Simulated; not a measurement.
# LaAgSn, a known structure type with other elements, at an estimated volume

```
CELL_PARAMETERS angstrom
4.84809 0.00000 0.00000
-2.42405 4.19857 0.00000
0.00000 0.00000 7.56449
ATOMIC_POSITIONS crystal
Sn 0.33330 0.66670 0.27900
Sn 0.66660 0.33330 0.77900
La 0.00000 0.00000 0.00000
La 0.00000 0.00000 0.50000
Ag 0.33330 0.66670 0.68500
Ag 0.66660 0.33330 0.18500
```

Single point with PBE, no spin polarisation. Cutoff 420 eV, PAW datasets, 8×8×5 Γ-centred k mesh, gaussian filling (width 0.1281 eV).

**Question.** Describe some of the short contacts.

**Answer.** Sn–Ag at 2.89 Å: least valence density 0.27 e/Å³ and ELF 0.35 there. La–Ag at 3.13 Å: least valence density 0.18 e/Å³ and ELF 0.14 there. Sn–La at 3.26 Å: least valence density 0.17 e/Å³ and ELF 0.20 there. These are pseudo-fields; inside the PAW spheres they differ from the all-electron ones.

**Question.** Metal or insulator?

**Answer.** It is a metal, with about 0.62 states/eV a cell as the mean within 0.25 eV of the Fermi level, mostly La d (64 %) and Sn p (19 %).

**Question.** What is the formation energy?

**Answer.** -0.64 eV an atom against the elements' usual phases (free molecules for gases, crystals otherwise, with no correction for O₂ or N₂), so it is bound against them; other compounds may still compete. Relaxing would lower it.

**Question.** Which element gives electrons and which takes them?

**Answer.** Bader charges in e: La +1.34, Ag -0.69, Sn -0.65. In the mean La gives up most and Ag takes most.

Origin: a known structure type with other elements, at an estimated volume, so it need not be a known compound. Caveats: f levels without a U or exact exchange are poorly placed.

Time and hardware: the run behind this (6 atoms in its input) took 1.7 min on one thread (processor not recorded). The program was a development build.
